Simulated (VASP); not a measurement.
# Al2P3 (P-4m2) in VASP: a series of runs, part 2 of 2

VASP 6.6.1. The steps go on from the part before.

## Step 4: Single point, vdW-DF

Input file run.py:

```python
from ase.calculators.vasp import Vasp
from ase.dft.bandgap import bandgap
from ase.io import read

atoms = read('Al2P3.cif')
calc = Vasp(
    directory='calc',
    xc='vdw-df',
    pp='PBE',
    setups='recommended',
    prec='Accurate',
    encut=520,
    ediff=1e-07,
    ismear=0,
    sigma=0.05,
    lreal=False,
    lasph=True,
    nelm=80,
    algo='Normal',
    isif=2,
    lwave=False,
    lcharg=True,
    lelf=True,
    lvhar=True,
    kpts=[8, 8, 4],
    gamma=True,
    nbands=18,
)
atoms.calc = calc

print('energy (eV):', atoms.get_potential_energy())
print('free energy (eV):', atoms.get_potential_energy(force_consistent=True))
print('forces (eV/A):')
print(atoms.get_forces())
print('stress (eV/A^3, Voigt):', atoms.get_stress())
print('Fermi level (eV):', calc.get_fermi_level())
gap, top, bottom = bandgap(calc)
print('band gap (eV):', gap, 'from (spin, k, band)', top, 'to', bottom)
```

Input file Al2P3.cif:

```cif
data_Al2P3
_cell_length_a 3.48775368
_cell_length_b 3.48775368
_cell_length_c 6.46304974
_cell_angle_alpha 90.00000000
_cell_angle_beta 90.00000000
_cell_angle_gamma 90.00000000
_space_group_name_H-M_alt 'P1'
_space_group_name_Hall 'P 1'
_space_group_IT_number 1
loop_
_space_group_symop_operation_xyz
'x,y,z'
loop_
_atom_site_label
_atom_site_type_symbol
_atom_site_symmetry_multiplicity
_atom_site_Wyckoff_symbol
_atom_site_fract_x
_atom_site_fract_y
_atom_site_fract_z
_atom_site_occupancy
Al1 Al 1 a 0.5000000000 0.0000000000 0.2560060200 1
Al2 Al 1 a 0.0000000000 0.5000000000 0.7439939800 1
P1 P 1 a 0.0000000000 0.0000000000 0.0000000000 1
P2 P 1 a 0.5000000000 0.0000000000 0.6316150300 1
P3 P 1 a 0.0000000000 0.5000000000 0.3683849700 1
```

Potentials or basis: VASP PAW PBE potentials, release 64 (Al, P).

The run is started by

```console
$ python run.py
```

Log:

```text
<dir> UserWarning: vdW has been enabled, however no location for the vdw_kernel.bindat file has been specified. Set ASE_VASP_VDW environment variable to copy the vdW kernel.
  warnings.warn(
energy (eV): -13.86443276
free energy (eV): -13.86517404
forces (eV/A):
[[-0.         -0.          0.07007242]
 [-0.          0.         -0.07007242]
 [ 0.          0.          0.        ]
 [-0.          0.          0.50056945]
 [-0.          0.         -0.50056945]]
stress (eV/A^3, Voigt): [-0.07347302 -0.07347302 -0.07701793 -0.         -0.         -0.        ]
Fermi level (eV): 8.22926154
band gap (eV): 0.0 from (spin, k, band) (None, None, None) to (None, None, None)
```

OUTCAR:

```text
ENCUT = 520.000000
   EDIFF = 1.00e-07
   GGA = RE
   PREC = Accurate
   ISIF = 2
   ISMEAR = 0
   NELM = 80
   LASPH = .TRUE.
   LREAL = .FALSE.

 ion  position               nearest neighbor table
   1  0.500  0.000  0.256-   3 2.40   3 2.40   4 2.43   5 2.57   5 2.57   5 2.57   5 2.57
   2  0.000  0.500  0.744-   3 2.40   3 2.40   5 2.43   4 2.57   4 2.57   4 2.57   4 2.57
   3  0.000  0.000  0.000-   1 2.40   2 2.40   2 2.40   1 2.40   4 2.95   5 2.95   5 2.95   4 2.95

   4  0.500  0.000  0.632-   1 2.43   2 2.57   2 2.57   2 2.57   2 2.57   3 2.95   3 2.95
   5  0.000  0.500  0.368-   2 2.43   1 2.57   1 2.57   1 2.57   1 2.57   3 2.95   3 2.95

  LATTYP: Found a simple tetragonal cell.
 ALAT       =     3.4877536800
 C/A-ratio  =     1.8530694347

  Lattice vectors:

 A1 = (   3.4877536800,   0.0000000000,   0.0000000000)
 A2 = (   0.0000000000,   3.4877536800,   0.0000000000)
 A3 = (   0.0000000000,   0.0000000000,   6.4630497400)

Analysis of symmetry for initial positions (statically):
=====================================================================
 Subroutine PRICEL returns:
 Original cell was already a primitive cell.

 Routine SETGRP: Setting up the symmetry group for a
 simple tetragonal supercell.

 Subroutine GETGRP returns: Found  8 space group operations
[... 185 lines left out ...]
      2      -2.8960      2.00000
      3      -2.6516      2.00000
      4       3.9774      2.00000
      5       5.0025      2.00000
      6       5.0025      2.00000
[... 481 lines left out ...]
      5       1.7849      2.00000
      6       3.8530      2.00000
[... 10 lines left out ...]
     17      13.9244      0.00000
     18      14.4477      0.00000

 [... further k-points ...]

------------------------ aborting loop because EDIFF is reached ----------------------------------------

  FORCE on cell =-STRESS in cart. coord.  units (eV):
  Direction    XX          YY          ZZ          XY          YZ          ZX
  --------------------------------------------------------------------------------------
  -------------------------------------------------------------------------------------
  Total        5.7763941      5.7763941      6.0550923      0.0000000     -0.0000000      0.0000000
  in kB      117.7167571    117.7167571    123.3963293      0.0000000     -0.0000000      0.0000000
  external PRESSURE =     119.6099479 kB  Pullay stress =       0.0000000 kB

 VOLUME and BASIS-vectors are now :
 -----------------------------------------------------------------------------
  energy-cutoff  :      520.00
  volume of cell :       78.62
      direct lattice vectors                 reciprocal lattice vectors
     3.487753680  0.000000000  0.000000000     0.286717495  0.000000000  0.000000000
     0.000000000  3.487753680  0.000000000     0.000000000  0.286717495  0.000000000
     0.000000000  0.000000000  6.463049740     0.000000000  0.000000000  0.154725716

 POSITION                                       TOTAL-FORCE (eV/Angst)
 -----------------------------------------------------------------------------------
      1.74388      0.00000      1.65458        -0.000000     -0.000000      0.070072
      0.00000      1.74388      4.80847        -0.000000      0.000000     -0.070072
      0.00000      0.00000      0.00000         0.000000      0.000000      0.000000
      1.74388      0.00000      4.08216        -0.000000      0.000000      0.500569
      0.00000      1.74388      2.38089        -0.000000      0.000000     -0.500569
 -----------------------------------------------------------------------------------
    total drift:                               -0.000000     -0.000000      0.000000

  FREE ENERGIE OF THE ION-ELECTRON SYSTEM (eV)
  ---------------------------------------------------
  free  energy   TOTEN  =       -13.8651740403 eV

  energy  without entropy=      -13.8636914746  energy(sigma->0) =      -13.86443276

Total vdW correction in eV:      2.5904964
```

INCAR:

```text
AGGAC = 0.000000
ENCUT = 520.000000
SIGMA = 0.050000
EDIFF = 1.00e-07
ALGO = Normal
GGA = RE
PREC = Accurate
ISIF = 2
ISMEAR = 0
NBANDS = 18
NELM = 80
LASPH = .TRUE.
LCHARG = .TRUE.
LELF = .TRUE.
LUSE_VDW = .TRUE.
LVHAR = .TRUE.
LWAVE = .FALSE.
LREAL = .FALSE.
```

Wall time 62 s (1 thread of AMD EPYC 9R45 (Zen 5), shared host); peak memory 0.4 GiB.

What came out:

| Property | Result |
| --- | --- |
| Free energy | -13.8652 eV |
| Pressure | 12.0 GPa |
| Largest force | 0.501 eV/Å |
| Band gap on the k mesh | none (metal or under the smearing width) |

Forces in eV/Å, atoms in the order of the input:
```
Al   0.000  0.000  0.070
Al   0.000  0.000 -0.070
P    0.000  0.000  0.000
P    0.000  0.000  0.501
P    0.000  0.000 -0.501
```

Stress tensor (GPa, compression positive):
```
11.77  0.00  0.00
 0.00 11.77  0.00
 0.00  0.00 12.34
```

Levels at points of the mesh, in eV from the Fermi level:
| k point | band 7 | band 8 | band 9 | band 10 | band 11 | band 12 | band 13 | band 14 |
| --- | --- | --- | --- | --- | --- | --- | --- | --- |
| (0.00, 0.00, 0.00) | -2.25 | -0.93 | -0.38 | -0.38 | -0.20 | -0.20 | 1.53 | 2.42 |
| (0.50, 0.00, 0.00) | -1.50 | -0.82 | -0.64 | 0.10 | 0.24 | 0.47 | 3.32 | 3.74 |
| (0.50, 0.50, 0.00) | -4.67 | -4.67 | -3.95 | -3.95 | -3.30 | 0.93 | 1.69 | 4.21 |
| (0.00, 0.00, 0.50) | -2.79 | -2.01 | -2.01 | -0.58 | 1.69 | 1.69 | 2.00 | 2.28 |
| (0.50, 0.00, 0.50) | -3.15 | -1.91 | -1.22 | -0.60 | -0.22 | 1.86 | 2.83 | 3.15 |
| (0.50, 0.50, 0.50) | -5.74 | -3.72 | -1.97 | -1.82 | -1.82 | -1.70 | 1.13 | 1.13 |

Caveat: the PAW data sets were made with another functional, which shifts forces and pressure a little.

## Step 5: Summary

| task | level | potentials or basis | cell | cutoff (eV) | gap on the mesh (eV) | pressure (GPa) | relaxed volume (Å³/atom) | largest force (eV/Å) |
| --- | --- | --- | --- | --- | --- | --- | --- | --- |
| relaxation of cell and atoms | PBE | VASP PAW PBE potentials, release 64 (Al, P) | relaxed | 600 | none | -0.1 | 16.84 | 0.02 |
| relaxation of cell and atoms | LDA | VASP PAW LDA potentials, release 64 (Al, P) | relaxed | 600 | none | 0.0 | 16.10 | 0.01 |
| single point | vdW-DF | VASP PAW PBE potentials, release 64 (Al, P) | as given | 520 | none | 12.0 | - | 0.50 |

Alike in all rows: no spin polarisation; k mesh 8 × 8 × 4; smearing gaussian 0.05 eV.

Caveats: the PAW data sets were made with another functional, which shifts forces and pressure a little (some runs).

Absolute energies hang on the potentials; compare differences alone.
